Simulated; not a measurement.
The elements of this relaxed trial crystal are hidden behind letters.

```
lattice vectors (Å)
   2.9198    0.0000    0.0000
  -1.4599    2.5286    0.0000
   0.0000    0.0000   11.0058
fractional positions
X 0.3333 0.6667 0.2559
X 0.3333 0.6667 0.5000
X 0.3333 0.6667 0.7441
Z 0.3333 0.6667 0.0000
Q 0.0000 0.0000 0.8719
Q 0.0000 0.0000 0.1281
Q 0.0000 0.0000 0.3766
Q 0.0000 0.0000 0.6234
```

Theory: DFT PBE, scalar-relativistic, plane waves, PAW. The final run on the 8-atom cell used 420 eV, a Γ-centred 12×12×4 mesh, 0.10 eV smearing and collinear spin.

| Property | Result |
| --- | --- |
| Space group | P-6m2 (No. 187) |
| Conventional cell | a = 2.920 Å, c = 11.006 Å |
| Volume per atom | 10.16 Å³ |
| Density | 7.78 g/cm³ |
| Formation energy | −1.32 eV/atom |
| Gap on the 12×12×4 mesh of the 8-atom cell | 0 eV (a metal) |
| Net moment per atom | 0.23 μB |

Energies are uncorrected and count from the elements' standard states at the same level.

Q: X is a d-block element of period 4, Z is a d-block element of period 6 and Q is a p-block element of period 2. Which elements are they?

A: X = Ti, Z = Ta, Q = N, so the formula is TaTi3N4. Density times volume gives a mean mass of 7.78 × 10.16/1.6605 = 47.6 u per atom, and this set has 47.6 u. Around Ti on a site of symmetry 3m lie 6 N at 2.15–2.20 Å, 1 Ti at 2.69 Å, 1 Ta at 2.82 Å and 6 Ti at 2.92 Å; Ta is surrounded by 6 N at 2.20 Å, 2 Ti at 2.82 Å and 6 Ta at 2.92 Å; N on its first site has 3 Ti at 2.20 Å and 3 Ta at 2.20 Å; 2 more sites not described. Other sets within the hints have nearly the same mass, so mass alone doesn't settle it; this one was computed.

Spin–orbit coupling, which can matter for Ta, is left out. The magnetic state reached may not be the lowest. Symmetry constrained the relaxation, so the result can be a saddle point.

Wall times with 8 atoms in the input, where recorded: PBE single point, 11 s; PBE cell relaxation (2 runs), 66 s to 3.4 min each. They ran on one thread of Intel Xeon 6975P-C (Granite Rapids). Launch command: `dft run input.yaml --threads 1 --pin off --max-ram 2560MiB --backend cpu --events-out ev --progress --plain --runs-dir out`. Each time covers all that its run computed. The hosts were shared, so the times are rough. The program was a development build.
